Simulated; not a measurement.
A relaxation of cell and atoms of AlBAs2 as one 8-atom ordering (I-42d) on the zincblende lattice with a PAW code, at the level r2SCAN. The starting cell comes from a relaxation with PBE.

Input file:
```yaml
crystal:
  lattice:
    - [-2.6722101228, 2.6722101228, 5.1126291218]
    - [2.6722101228, -2.6722101228, 5.1126291218]
    - [2.6722101228, 2.6722101228, -5.1126291218]
  atoms:
    - { symbol: B, position: [0.0, 0.0, 0.0] }
    - { symbol: As, position: [0.375, 0.3206534199, 0.4456534199] }
    - { symbol: B, position: [0.75, 0.25, 0.5] }
    - { symbol: As, position: [0.0706534199, 0.625, -0.0543465801] }
    - { symbol: Al, position: [0.5, 0.5, 0.0] }
    - { symbol: As, position: [0.875, 0.9293465801, 0.5543465801] }
    - { symbol: Al, position: [0.25, 0.75, 0.5] }
    - { symbol: As, position: [0.6793465801, 0.125, 0.0543465801] }
kpoints:
  mp_grid: { grid: [6, 6, 6] }
hamiltonian:
  xc: r2scan
scf:
  occupations: { method: fermi_dirac, width: 0.02 }
relax:
  f_tol: 0.005
  cell: {}
```

Run as `dft run input.yaml --threads 4 --pin off --max-ram 6451MiB --backend cpu --events-out ev --progress --plain --runs-dir out`. Wall time 82 s on 4 threads of Intel(R) Xeon(R) Processor @ 2.50GHz (Skylake/Cascade Lake) (shared host); peak host memory 0.96 GiB.

The output, standing remarks left out:
```
Pseudopotential: B, paw, valence charge 3, recommended cutoff 500 eV (meta_gga)
Pseudopotential: As, paw, valence charge 15, recommended cutoff 500 eV (meta_gga)
Pseudopotential: Al, paw, valence charge 3, recommended cutoff 500 eV (meta_gga)
Functional definition: r2SCAN
  parameter k0 = 0.174
  parameter k1 = 0.065
  parameter a1 = 4.9479
  exchange = r2scan_x(k0 = k0, k1 = k1, a1 = a1)
  correlation = r2scan_c
Crystal: 8 atoms, lattice volume = 146.031 Å³
Basis set: ecut = 500 eV, 3691 PW (Γ)
Bands: 44, of which v1, the nominal top of the filled ones, is band 36 counted from 1 (35 counted from 0)
Symmetry: 8 space group operations
Space group: I-42d (ITA 122)
k-points: 30 of 216 (time reversal used)
preconditioner: auto → Resta (q_TF=auto, 2.425 Å⁻¹)  ε∞=4.3  [insulator: Δε(μ)=1.159 eV  σ=0.020 eV  ℏωp=17.4 eV]
SCF 1 converged in 7 iterations: F = -20854.011340 eV  dr2 = 1.02e-8
relax step 1: F+E_penalty+E_count = -20854.01133993 eV  max|allowed force component| = 1.449e-1 eV/Å  Δτ_max = 0.0000 Å  P = -1.821 GPa  Ω = 146.031 Å³
SCF 2 converged in 6 iterations: F = -20854.029709 eV  dr2 = 2.40e-8
relax step 2: F+E_penalty+E_count = -20854.02970923 eV  max|allowed force component| = 2.196e-2 eV/Å  Δτ_max = 0.0111 Å  P = -0.049 GPa  Ω = 143.457 Å³
SCF 3 converged in 4 iterations: F = -20854.029804 eV  dr2 = 2.17e-8
relax step 3: F+E_penalty+E_count = -20854.02980439 eV  max|allowed force component| = 6.146e-3 eV/Å  Δτ_max = 0.0018 Å  P = +0.013 GPa  Ω = 143.377 Å³
SCF 4 converged in 4 iterations: F = -20854.029856 eV  dr2 = 6.05e-9
relax step 4: F+E_penalty+E_count = -20854.02985612 eV  max|allowed force component| = 5.967e-3 eV/Å  Δτ_max = 0.0001 Å  P = +0.020 GPa  Ω = 143.355 Å³
SCF 5 converged in 5 iterations: F = -20854.029850 eV  dr2 = 7.24e-10
relax step 5: F+E_penalty+E_count = -20854.02985025 eV  max|allowed force component| = 8.763e-3 eV/Å  Δτ_max = 0.0011 Å  P = -0.005 GPa  Ω = 143.401 Å³  (rejected)
SCF 6 converged in 6 iterations: F = -20854.029863 eV  dr2 = 2.42e-11
relax step 6: F+E_penalty+E_count = -20854.02986300 eV  max|allowed force component| = 6.424e-4 eV/Å  Δτ_max = 0.0004 Å  P = +0.003 GPa  Ω = 143.384 Å³
SCF 7 converged in 4 iterations: F = -20854.029632 eV  dr2 = 1.53e-11
relax step 7: F+E_penalty+E_count = -20854.02963176 eV  max|allowed force component| = 6.515e-4 eV/Å  Δτ_max = 0.0000 Å  P = +0.002 GPa  Ω = 143.384 Å³  (SCF on a basis re-selected at this cell)
SCF converged after 4 iterations
Free energy (F): -20854.029632 eV
Fermi energy:    8.909709 eV
--- Stress (GPa, compression-positive) ---
       -0.000935       0.000000       0.000000
        0.000000      -0.000935       0.000000
        0.000000       0.000000       0.008686
  P = ⅓ Tr σ = 0.0023 GPa (0.023 kbar)
--- Relaxed structure (6 steps of the walk, 5 accepted, 1 SCFs on fresh bases) ---
  F+E_penalty+E_count = -20854.02963176 eV   max|allowed force component| = 6.515e-4 eV/Å
  cell:  # Å, volume = 143.3836 Å³
    - [-2.653961, 2.653961, 5.089209]
    - [2.653961, -2.653961, 5.089209]
    - [2.653961, 2.653961, -5.089209]
  atoms:
    - { symbol: B, position: [0.000000, 0.000000, 0.000000] }
    - { symbol: As, position: [0.375000, 0.322443, 0.447443] }
    - { symbol: B, position: [0.750000, 0.250000, 0.500000] }
    - { symbol: As, position: [0.072443, 0.625000, -0.052557] }
    - { symbol: Al, position: [0.500000, 0.500000, 0.000000] }
    - { symbol: As, position: [0.875000, 0.927557, 0.552557] }
    - { symbol: Al, position: [0.250000, 0.750000, 0.500000] }
    - { symbol: As, position: [0.677557, 0.125000, 0.052557] }
```

The walk took 6 steps and changed the volume by -1.8 %. The last SCF, on a fresh basis, lies 2.3 meV an atom below the first. At the end: the symmetry is I-42d (No. 122, tetragonal); conventional cell a = 5.308 Å, c = 10.178 Å, 17.92 Å³ an atom. B is surrounded by 4 As at 2.12 Å; As is surrounded by 2 B at 2.12 Å and 2 Al at 2.44 Å; Al is surrounded by 4 As at 2.44 Å.

All values are calculated for a non-magnetic cell, which may be hypothetical.
